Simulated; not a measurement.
The cell is built from the wurtzite type as a first guess.

Input and log of a run on CdTe: DFT, PBE, PAW with the program's default frozen-core files, scalar-relativistic.

Command: `dft run input.yaml --threads 1 --pin off --max-ram 3072MiB --backend cpu --events-out ev --progress --plain --runs-dir out` The run took about 57 s on 1 thread of a shared machine.

```yaml
crystal:
  lattice:
    - [4.5558582445, 0.0, 0.0]
    - [-2.2779291223, 3.9454889758, 0.0]
    - [0.0, 0.0, 7.4260489385]
  atoms:
    - { symbol: Cd, position: [0.3333333333, 0.6666666667, 0.0] }
    - { symbol: Cd, position: [0.6666666667, 0.3333333333, 0.5] }
    - { symbol: Te, position: [0.3333333333, 0.6666666667, 0.376] }
    - { symbol: Te, position: [0.6666666667, 0.3333333333, 0.876] }
kpoints:
  mp_grid: { grid: [10, 10, 6] }
scf:
  occupations: { method: fermi_dirac, width: 0.05 }
hamiltonian:
  xc: pbe
  pseudopotentials: { kind: paw }
output:
  forces: true
  stress: true
  write_density: true
  write_potential: true
  elf: true
  volumetric_format: npy
relax:
  f_tol: 0.005
  max_steps: 80
  cell: {}
```

The log:

```
Engine: dft
Pseudopotentials: kind: paw
Pseudopotential: Cd, paw, valence charge 20, recommended cutoff 420 eV (normal)
Pseudopotential: Te, paw, valence charge 16, recommended cutoff 420 eV (normal)
Functional definition: PBE
  parameter kappa = 0.804
  parameter beta = 0.06672455060314922
  exchange = pbe_x(kappa = kappa, mu = beta*pi^2/3)
  correlation = pbe_c(beta = beta)
Crystal: 4 atoms, lattice volume = 133.484 Å³
Basis set: ecut = 420 eV, 2611 PW (Γ), exchange–correlation on 64×64×100 points (8 copies of the dense FFT grid, shifted against one another)
Bands: 44, of which v1, the nominal top of the filled ones, is band 36 counted from 1 (35 counted from 0)
Symmetry: 12 space group operations
Space group: P63mc (ITA 186), of the structure as read, at distance tolerance 5.1e-5 Å
k-points: 56 of 600 (time reversal used)
Non-local potential: Cd, projectors of the file, l = 0: 3, l = 1: 2, l = 2: 2, l = 3: 1
Non-local potential: Te, projectors of the file, l = 0: 2, l = 1: 2, l = 2: 2, l = 3: 2
PAW form: soft (Blöchl's): semilocal exchange-correlation on the pseudo side does not see the compensation charge
PAW one-centre angular grid: Cd, 590 points (default); XC on 64 Gauss nodes
PAW one-centre angular grid: Te, 590 points (default); XC on 64 Gauss nodes
Initial density: superposition of atomic densities (neutral atoms: chi_scale 0, normalization atom), corrected by the library's trained network
Initial wavefunctions: pseudopotential atomic-orbital guess
Functional: x = pbe(κ = 0.804, μ = 0.2195149727645171), c = pbe(β = 0.06672455060314922)
SCF iter   1: F=—  HF=-30470.545619 eV  |F-HF|=—  |Δ(HF+E_count)|=         —  Δρ=1.35e-3  dr2=5.71e-3  ethr=1.77e-3  ⟨swp⟩=7.6  Hψ=10062  notcnv=0  defer=19
preconditioner: auto → Resta (q_TF=auto, 2.462 Å⁻¹)  ε∞=3.8  [insulator: Δε(μ)=0.871 eV  Ē_g=11.495 eV  σ=0.050 eV  W_gap=1.00  n_scr=34 (ndim 8)  ℏωp=19.3 eV  f_vac=0.184  D(μ)=0.00/eV (n_scr^D=0)  ε∞_Penn≈3.8]
SCF iter   2: F=—  HF=-30470.545054 eV  |F-HF|=—  |Δ(HF+E_count)|=   5.65e-4  Δρ=8.19e-4  dr2=1.99e-3  ethr=7.93e-6  ⟨swp⟩=2.0  Hψ=3995  notcnv=0  defer=68
SCF iter   3: F=—  HF=-30470.544874 eV  |F-HF|=—  |Δ(HF+E_count)|=   1.80e-4  Δρ=4.29e-4  dr2=1.74e-4  ethr=2.77e-6  ⟨swp⟩=2.0  Hψ=3321  notcnv=0  defer=68
SCF iter   4: F=—  HF=-30470.544866 eV  |F-HF|=—  |Δ(HF+E_count)|=   8.12e-6  Δρ=1.30e-4  dr2=3.40e-5  ethr=2.41e-7  ⟨swp⟩=2.0  Hψ=3913  notcnv=0  defer=68
SCF iter   5: F=—  HF=-30470.544889 eV  |F-HF|=—  |Δ(HF+E_count)|=   2.30e-5  Δρ=4.98e-5  dr2=6.04e-6  ethr=4.73e-8  ⟨swp⟩=2.1  Hψ=3391  notcnv=0  defer=68
SCF iter   6: F=—  HF=-30470.544897 eV  |F-HF|=—  |Δ(HF+E_count)|=   7.32e-6  Δρ=1.32e-5  dr2=4.11e-7  ethr=8.39e-9  ⟨swp⟩=2.0  Hψ=3322  notcnv=0  defer=68
SCF iter   7: F=-30470.544897 eV  HF=-30470.544897 eV  |F-HF|=4.62e-8  |Δ(HF+E_count)|=   7.47e-7  Δρ=5.87e-6  dr2=5.43e-8  ethr=1.39e-10  ⟨swp⟩=9.7  Hψ=15161  notcnv=0
SCF 1 converged in 7 iterations: F = -30470.544897 eV  dr2 = 5.43e-8
  greatest PAW one-centre occupation: 1.000 electrons in one spin orbital (limit 2), on the Cd atom at site 1 (counted from 0), in its partial waves of l = 0
relax step   1: F+E_penalty+E_count = -30470.54489735 eV  Δ(F+E_penalty+E_count) = +0.000e0 eV  max|allowed force component| = 1.521e-2 eV/Å  Δτ_max = 0.0000 Å  P = +3.552 GPa  Ω = 133.484 Å³  (7 SCF iters, dr2 threshold 1.00e-7 eV, accepted)
Crystal: 4 atoms, lattice volume = 151.850 Å³
Basis set: ecut = 420 eV, 2973 PW (Γ), exchange–correlation on 64×64×100 points (8 copies of the dense FFT grid, shifted against one another)
Initial density: handed on by an earlier stage of this run
Initial wavefunctions: those handed on with the density
iter 1 solved again at ethr=1.11e-5 eV; its pass at ethr=3.10e-3 eV (dr2=7.99e-3 eV) is discarded
SCF iter   1: F=—  HF=-30470.629093 eV  |F-HF|=—  |Δ(HF+E_count)|=         —  Δρ=2.37e-3  dr2=8.68e-3  ethr=1.11e-5  ⟨swp⟩=2.5  Hψ=14325  notcnv=0
preconditioner: auto → Resta (q_TF=auto, 2.409 Å⁻¹)  ε∞=3.7  [insulator: Δε(μ)=0.503 eV  Ē_g=10.978 eV  σ=0.050 eV  W_gap=0.98  n_scr=34 (ndim 8)  ℏωp=18.1 eV  f_vac=0.225  D(μ)=0.00/eV (n_scr^D=0)  ε∞_Penn≈3.7]
SCF iter   2: F=—  HF=-30470.628619 eV  |F-HF|=—  |Δ(HF+E_count)|=   4.74e-4  Δρ=1.29e-3  dr2=3.38e-3  ethr=1.11e-5  ⟨swp⟩=1.0  Hψ=2464  notcnv=0
SCF iter   3: F=—  HF=-30470.629137 eV  |F-HF|=—  |Δ(HF+E_count)|=   5.18e-4  Δρ=2.92e-4  dr2=2.79e-4  ethr=4.70e-6  ⟨swp⟩=2.0  Hψ=2718  notcnv=0
SCF iter   4: F=—  HF=-30470.629482 eV  |F-HF|=—  |Δ(HF+E_count)|=   3.44e-4  Δρ=1.54e-4  dr2=4.39e-5  ethr=3.88e-7  ⟨swp⟩=2.0  Hψ=3473  notcnv=0
SCF iter   5: F=—  HF=-30470.629541 eV  |F-HF|=—  |Δ(HF+E_count)|=   5.97e-5  Δρ=5.86e-5  dr2=5.16e-6  ethr=6.10e-8  ⟨swp⟩=2.0  Hψ=3521  notcnv=0
SCF iter   6: F=-30470.629554 eV  HF=-30470.629553 eV  |F-HF|=1.19e-6  |Δ(HF+E_count)|=   1.13e-5  Δρ=1.28e-5  dr2=3.53e-7  ethr=5.56e-10  ⟨swp⟩=7.9  Hψ=17304  notcnv=0
SCF 2 converged in 6 iterations: F = -30470.629554 eV  dr2 = 3.53e-7
relax step   2: F+E_penalty+E_count = -30470.62955375 eV  Δ(F+E_penalty+E_count) = -8.466e-2 eV  max|allowed force component| = 1.165e-2 eV/Å  Δτ_max = 0.0069 Å  P = -1.416 GPa  Ω = 151.850 Å³  energy of the carried Pulay correction = -3.916e-3 eV  (6 SCF iters, dr2 threshold 4.00e-7 eV, accepted)
Crystal: 4 atoms, lattice volume = 146.119 Å³
Basis set: ecut = 420 eV, 2863 PW (Γ), exchange–correlation on 64×64×100 points (8 copies of the dense FFT grid, shifted against one another)
iter 1 solved again at ethr=8.31e-7 eV; its pass at ethr=3.10e-3 eV (dr2=5.98e-4 eV) is discarded
SCF iter   1: F=—  HF=-30470.660999 eV  |F-HF|=—  |Δ(HF+E_count)|=         —  Δρ=6.49e-4  dr2=6.56e-4  ethr=8.31e-7  ⟨swp⟩=3.2  Hψ=14207  notcnv=0
preconditioner: auto → Resta (q_TF=auto, 2.425 Å⁻¹)  ε∞=3.7  [insulator: Δε(μ)=0.587 eV  Ē_g=11.119 eV  σ=0.050 eV  W_gap=0.99  n_scr=34 (ndim 8)  ℏωp=18.4 eV  f_vac=0.202  D(μ)=0.00/eV (n_scr^D=0)  ε∞_Penn≈3.7]
SCF iter   2: F=—  HF=-30470.660957 eV  |F-HF|=—  |Δ(HF+E_count)|=   4.22e-5  Δρ=3.72e-4  dr2=2.56e-4  ethr=8.31e-7  ⟨swp⟩=1.0  Hψ=2464  notcnv=0
SCF iter   3: F=—  HF=-30470.661001 eV  |F-HF|=—  |Δ(HF+E_count)|=   4.37e-5  Δρ=6.63e-5  dr2=1.53e-5  ethr=3.56e-7  ⟨swp⟩=2.0  Hψ=2688  notcnv=0
SCF iter   4: F=—  HF=-30470.661015 eV  |F-HF|=—  |Δ(HF+E_count)|=   1.39e-5  Δρ=2.83e-5  dr2=1.93e-6  ethr=2.13e-8  ⟨swp⟩=2.0  Hψ=3482  notcnv=0
SCF iter   5: F=-30470.661019 eV  HF=-30470.661018 eV  |F-HF|=4.75e-7  |Δ(HF+E_count)|=   3.50e-6  Δρ=9.55e-6  dr2=1.50e-7  ethr=5.56e-10  ⟨swp⟩=10.0  Hψ=16341  notcnv=0
SCF 3 converged in 5 iterations: F = -30470.661019 eV  dr2 = 1.50e-7
relax step   3: F+E_penalty+E_count = -30470.66101855 eV  Δ(F+E_penalty+E_count) = -3.146e-2 eV  max|allowed force component| = 3.381e-4 eV/Å  Δτ_max = 0.0017 Å  P = -0.233 GPa  Ω = 146.119 Å³  energy of the carried Pulay correction = -2.782e-3 eV  (5 SCF iters, dr2 threshold 4.00e-7 eV, accepted)
Crystal: 4 atoms, lattice volume = 145.201 Å³
Basis set: ecut = 420 eV, 2815 PW (Γ), exchange–correlation on 64×64×100 points (8 copies of the dense FFT grid, shifted against one another)
iter 1 solved again at ethr=1.09e-7 eV; its pass at ethr=3.10e-3 eV (dr2=7.82e-5 eV) is discarded
SCF iter   1: F=—  HF=-30470.661893 eV  |F-HF|=—  |Δ(HF+E_count)|=         —  Δρ=1.13e-4  dr2=1.98e-5  ethr=1.09e-7  ⟨swp⟩=3.0  Hψ=11818  notcnv=0
preconditioner: auto → Resta (q_TF=auto, 2.427 Å⁻¹)  ε∞=3.8  [insulator: Δε(μ)=0.612 eV  Ē_g=11.141 eV  σ=0.050 eV  W_gap=0.99  n_scr=34 (ndim 8)  ℏωp=18.5 eV  f_vac=0.202  D(μ)=0.00/eV (n_scr^D=0)  ε∞_Penn≈3.8]
SCF iter   2: F=—  HF=-30470.661930 eV  |F-HF|=—  |Δ(HF+E_count)|=   3.69e-5  Δρ=6.20e-5  dr2=7.88e-6  ethr=2.75e-8  ⟨swp⟩=1.1  Hψ=2502  notcnv=0
SCF iter   3: F=—  HF=-30470.661932 eV  |F-HF|=—  |Δ(HF+E_count)|=   1.85e-6  Δρ=1.54e-5  dr2=6.83e-7  ethr=1.10e-8  ⟨swp⟩=2.0  Hψ=3052  notcnv=0
SCF iter   4: F=-30470.661933 eV  HF=-30470.661933 eV  |F-HF|=1.33e-7  |Δ(HF+E_count)|=   7.38e-7  Δρ=7.97e-6  dr2=1.11e-7  ethr=1.92e-10  ⟨swp⟩=9.1  Hψ=15009  notcnv=0
SCF 4 converged in 4 iterations: F = -30470.661933 eV  dr2 = 1.11e-7
relax step   4: F+E_penalty+E_count = -30470.66193272 eV  Δ(F+E_penalty+E_count) = -9.142e-4 eV  max|allowed force component| = 2.612e-5 eV/Å  Δτ_max = 0.0003 Å  P = -0.018 GPa  Ω = 145.201 Å³  energy of the carried Pulay correction = -2.594e-3 eV  (4 SCF iters, dr2 threshold 1.38e-7 eV, accepted)
Basis set: ecut = 420 eV, 2815 PW (Γ), exchange–correlation on 64×64×108 points (8 copies of the dense FFT grid, shifted against one another)
Initial wavefunctions: pseudopotential atomic-orbital guess (no wavefunctions were taken with the density)
iter 1 solved again at ethr=3.16e-7 eV; its pass at ethr=3.10e-3 eV (dr2=2.28e-4 eV) is discarded
SCF iter   1: F=—  HF=-30470.660159 eV  |F-HF|=—  |Δ(HF+E_count)|=         —  Δρ=2.99e-4  dr2=7.44e-6  ethr=3.16e-7  ⟨swp⟩=3.6  Hψ=16412  notcnv=0
preconditioner: auto → Resta (q_TF=auto, 2.427 Å⁻¹)  ε∞=3.8  [insulator: Δε(μ)=0.613 eV  Ē_g=11.142 eV  σ=0.050 eV  W_gap=0.99  n_scr=34 (ndim 8)  ℏωp=18.5 eV  f_vac=0.205  D(μ)=0.00/eV (n_scr^D=0)  ε∞_Penn≈3.8]
SCF iter   2: F=—  HF=-30470.663181 eV  |F-HF|=—  |Δ(HF+E_count)|=   3.02e-3  Δρ=1.49e-4  dr2=1.82e-6  ethr=1.03e-8  ⟨swp⟩=2.0  Hψ=4346  notcnv=0
SCF iter   3: F=—  HF=-30470.664168 eV  |F-HF|=—  |Δ(HF+E_count)|=   9.88e-4  Δρ=2.53e-5  dr2=7.39e-8  ethr=2.53e-9  ⟨swp⟩=2.0  Hψ=3485  notcnv=0
SCF iter   4: F=—  HF=-30470.664193 eV  |F-HF|=—  |Δ(HF+E_count)|=   2.51e-5  Δρ=2.41e-6  dr2=2.27e-9  ethr=1.03e-10  ⟨swp⟩=2.0  Hψ=4371  notcnv=0
SCF iter   5: F=—  HF=-30470.664193 eV  |F-HF|=—  |Δ(HF+E_count)|=   8.82e-8  Δρ=5.21e-7  dr2=3.19e-10  ethr=3.15e-12  ⟨swp⟩=2.0  Hψ=3473  notcnv=0
SCF iter   6: F=-30470.664193 eV  HF=-30470.664193 eV  |F-HF|=1.49e-10  |Δ(HF+E_count)|=   4.18e-9  Δρ=1.30e-7  dr2=3.95e-11  ethr=1.00e-12  ⟨swp⟩=5.2  Hψ=11697  notcnv=0
SCF 5 converged in 6 iterations: F = -30470.664193 eV  dr2 = 3.95e-11
relax step   5: F+E_penalty+E_count = -30470.66419339 eV  Δ(F+E_penalty+E_count) = -2.261e-3 eV  max|allowed force component| = 1.737e-5 eV/Å  Δτ_max = 0.0000 Å  P = -0.029 GPa  Ω = 145.201 Å³  stress off target by 3.13e-2 GPa  SCF on the basis re-selected at this cell (its energy is not comparable with the rows above)  (6 SCF iters)
basis re-selected at this cell: Δ(F+E_penalty+E_count) = -2.261e-3 eV, ΔP = -0.011 GPa vs the last step (what re-selecting the basis moved, of the pressure what is left beyond the Pulay correction that the steps carried, after the strain that the cell walked since its last selection, with what the two solves' SCF thresholds leave and, on support functions, any second-order correction that the steps lacked; it is no measure of the basis error at this ecutwfc). The dense FFT grid was sized anew with the basis: this SCF ran on 32×32×54 points, the steps before it on 32×32×50, so part of this shift can come from that change (see relax.cell in the input reference). This SCF's stress stands 3.13e-2 GPa from its target on what of the cell is left free (relax.cell.stress_tol is 5.00e-2 GPa) and its largest allowed force component is 1.74e-5 eV/Å (relax.f_tol is 5.00e-3 eV/Å): within both
SCF converged after 6 iterations
Free energy (F): -30470.664193 eV
Harris-Foulkes:  -30470.664193 eV  (|F-HF|=1.49e-10)
Internal energy: -30470.664179 eV  (E = F + TS)
E sigma→0 (E₀):  -30470.664186 eV
Entropy (-TS):   -0.000015 eV (-0.004 meV/atom)
Fermi energy:    6.950829 eV
--- Per-component energies (eV) ---
  E_band       = -1631.600485
  E_kinetic    = 1369.087230
  E_local      = -11140.210356  (includes V_loc(G=0)·N_el)
  E_nonlocal   = -553.448782
  E_hartree    = 5592.388664
  E_xc         = -600.888941
  E_vxc        = -649.934121  (∫ρ·V_xc dr)
  E_paw        = -17492.127484  (= ΣΔE_a)
  E_vpaw       = -1841.870950  (= ΣTr[D̂ρ^β])
  E_aug_tail   = -0.000325  (compensation charges beyond the density's cutoff)
  E_ewald      = -7645.464184
  E_smearing   = -0.000015  (= −TS)
  E_closure    = 0.000000  (closes the sum)
  Σ components = -30470.664193   (vs F -30470.664193, Δ=0.00e0)
--- Forces (eV/Å), atoms counted from 1 ---
  atom   1  Cd     0.00000000    -0.00000000    -0.00001747
  atom   2  Cd    -0.00000000     0.00000000    -0.00001747
  atom   3  Te     0.00000000    -0.00000000     0.00001727
  atom   4  Te    -0.00000000    -0.00000000     0.00001727
  max |Σ_I F_I| component: 3.87e-7 eV/Å
--- Stress (GPa, compression-positive) ---
       -0.028427       0.000000       0.000000
        0.000000      -0.028427       0.000000
        0.000000       0.000000      -0.031267
  P = ⅓ Tr σ = -0.0294 GPa (-0.294 kbar)
--- Band table (eV; the first three rows and the last of 56) ---
  k-point 0: bands = ["-95.3974", "-95.3974", "-56.4599", "-56.4599", "-56.4599", "-56.4599", "-56.4596", "-56.4595", "-29.3044", "-29.3044", "-29.3029", "-29.3029", "-29.3028", "-29.3028", "-29.2974", "-29.2974", "-29.2971", "-29.2971", "-4.2485", "-3.9079", "-1.4957", "-1.4915", "-1.4915", "-1.4525", "-1.4525", "-1.2961", "-1.2961", "-1.2694", "-1.2694", "-0.9795", "2.5122", "5.8924", "5.8924", "6.5331", "6.5958", "6.5958", "7.2088", "8.1969", "11.1828", "11.1828", "11.3898", "12.2919", "12.2919", "13.8717"]
  k-point 1: bands = ["-95.3974", "-95.3974", "-56.4599", "-56.4599", "-56.4599", "-56.4599", "-56.4596", "-56.4595", "-29.3044", "-29.3044", "-29.3029", "-29.3029", "-29.3028", "-29.3028", "-29.2974", "-29.2974", "-29.2972", "-29.2972", "-4.2250", "-3.9293", "-1.4894", "-1.4894", "-1.4789", "-1.4556", "-1.4556", "-1.2939", "-1.2939", "-1.2707", "-1.2707", "-1.0433", "2.7119", "5.8355", "5.9343", "5.9343", "6.5423", "6.5423", "7.8302", "8.2493", "11.2315", "11.2315", "11.2378", "12.1740", "12.1740", "13.5646"]
  k-point 2: bands = ["-95.3974", "-95.3974", "-56.4599", "-56.4599", "-56.4599", "-56.4599", "-56.4596", "-56.4595", "-29.3044", "-29.3044", "-29.3029", "-29.3029", "-29.3028", "-29.3028", "-29.2973", "-29.2973", "-29.2972", "-29.2972", "-4.1608", "-3.9894", "-1.4832", "-1.4832", "-1.4638", "-1.4638", "-1.4244", "-1.2882", "-1.2882", "-1.2748", "-1.2748", "-1.1848", "3.2495", "4.8982", "6.0520", "6.0520", "6.4016", "6.4016", "8.3884", "8.4138", "11.2051", "11.3775", "11.3775", "11.9037", "11.9037", "12.6653"]
  k-point 55: bands = ["-95.3974", "-95.3974", "-56.4599", "-56.4599", "-56.4599", "-56.4599", "-56.4595", "-56.4595", "-29.3042", "-29.3042", "-29.3029", "-29.3029", "-29.3028", "-29.3028", "-29.2972", "-29.2972", "-29.2971", "-29.2971", "-3.8288", "-3.8288", "-1.4119", "-1.4119", "-1.4064", "-1.4064", "-1.3007", "-1.3007", "-1.2876", "-1.2876", "-0.8649", "-0.8649", "2.6394", "2.6394", "4.4461", "4.4461", "5.5443", "5.5443", "9.4382", "9.4382", "11.6305", "11.6305", "12.0616", "12.0616", "13.4787", "13.4787"]
--- Relaxed structure (4 steps of the walk, 4 accepted, 1 SCFs on fresh bases) ---
  F+E_penalty+E_count = -30470.66419339 eV   max|allowed force component| = 1.737e-5 eV/Å   (the final SCF, on the basis selected at the relaxed cell)
  cell:  # Å, volume = 145.2013 Å³
    - [4.675829092127823, 2.962769505650042e-11, 3.4337162408185833e-34]
    - [-2.33791454608957, 4.049386777522209, 7.2041983612105816e-34]
    - [5.596957472385756e-34, 1.679087241715727e-33, 7.668714638306208]
  atoms:
    - { symbol: Cd, position: [0.33333333333333337, 0.6666666666666666, 0.0007395470089539708] }
    - { symbol: Cd, position: [0.6666666666666666, 0.3333333333333333, 0.500739547008954] }
    - { symbol: Te, position: [0.33333333333333337, 0.6666666666666666, 0.37526045299104605] }
    - { symbol: Te, position: [0.6666666666666666, 0.3333333333333333, 0.875260452991046] }
```
